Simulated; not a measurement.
**LaBi$_{2}$Au single point**

Input file of the program:

```yaml
crystal:
  lattice:
    - [4.637559, -0.018881, -0.021315]
    - [-0.018881, 4.593435, 0.056891]
    - [-0.04581, 0.122274, 9.612296]
  atoms:
    - { symbol: Bi, position: [0.259826, 0.249811, 0.831621] }
    - { symbol: Bi, position: [0.769027, 0.761842, 0.176867] }
    - { symbol: La, position: [0.752206, 0.756406, 0.763041] }
    - { symbol: La, position: [0.240936, 0.255992, 0.232471] }
    - { symbol: Bi, position: [0.743277, 0.249679, 0.481443] }
    - { symbol: Bi, position: [0.25242, 0.750365, 0.502678] }
    - { symbol: Au, position: [0.728378, 0.24993, 0.015029] }
    - { symbol: Au, position: [0.223259, 0.773386, 0.994331] }
kpoints:
  mp_grid: { grid: [4, 4, 2], shift: [0.5, 0.5, 0.0] }
magnetization:
  spin_polarized: false
scf:
  occupations: { method: fermi_dirac, width: 0.026 }
  lower_state_search: "off"
  max_iter: 200
hamiltonian:
  pseudopotentials: { kind: paw }
  xc: blyp
basis:
  ecutwfc: 420
  fft_grid_basis: typed
output:
  forces: true
  stress: true
  eigenvalues: true
  bader: true
  populations: true
  elf: true
  write_potential: true
  volumetric_format: npy
  dos:
    e_range: [-12, 8]
    de: 0.05
    projected: { site_lists: { Au: [Au], Bi: [Bi], La: [La] } }
  write_density: true
checkpoint:
  read: saved_state
```

Run as

```sh
dft run input.yaml --threads 2 --pin off --max-ram 2560MiB --backend cpu --events-out ev --progress --plain --runs-dir out
```

The run starts from an earlier solution of this cell. 

Excerpt of what it printed:

```
Free energy (F): -88594.0275 eV
Harris-Foulkes:  -88594.0275 eV  (|F-HF|=1.32e-9)
Internal energy: -88594.0246 eV  (E = F + TS)
E sigma→0 (E₀):  -88594.0260 eV
Entropy (-TS):   -0.0029 eV (-0.366 meV/atom)
Fermi energy:    15.4382 eV
--- Forces (eV/Å), atoms counted from 1 ---
  atom   1  Bi    -0.4051     1.0895    -2.1723
  atom   2  Bi    -1.0846    -0.8082     1.8376
  atom   3  La    -0.0691    -0.1113    -0.6881
  atom   4  La     0.5337     0.1833     0.6903
  atom   5  Bi     0.1444     0.0842     1.0011
  atom   6  Bi    -0.1131    -0.0627    -0.2132
  atom   7  Au     0.2936     0.7620    -0.7653
  atom   8  Au     0.7003    -1.1368     0.3099
--- Stress (GPa, compression-positive) ---
       16.5691       0.5791       0.6272
        0.5791      17.0372      -2.5851
        0.6272      -2.5851      17.0379
  P = ⅓ Tr σ = 16.8814 GPa (168.814 kbar)
--- Bader charges: 8 sites ---
  site symbol  charge [e]  shift [e]
     0     Bi     -0.1150     0.0003
     1     Bi     -0.0358     0.0001
     2     La      1.3407     0.0000
     3     La      1.3175     0.0000
     4     Bi     -0.4903     0.0000
     5     Bi     -0.4917     0.0000
     6     Au     -0.7611     0.0001
     7     Au     -0.7643     0.0003
```

Absolute energies hang on the potentials; compare differences alone.

Origin: a strained cell with displaced atoms, so it need not be a known compound. Caveats: the k mesh is coarse if the cell is a metal; atoms or cell far from equilibrium; forces of this functional can be a tenth off on these datasets; f levels without a U or exact exchange are poorly placed.

Cost: the run behind this (8 atoms in its input) took 84 s of wall time on 2 threads (processor not recorded). The program was a development build.
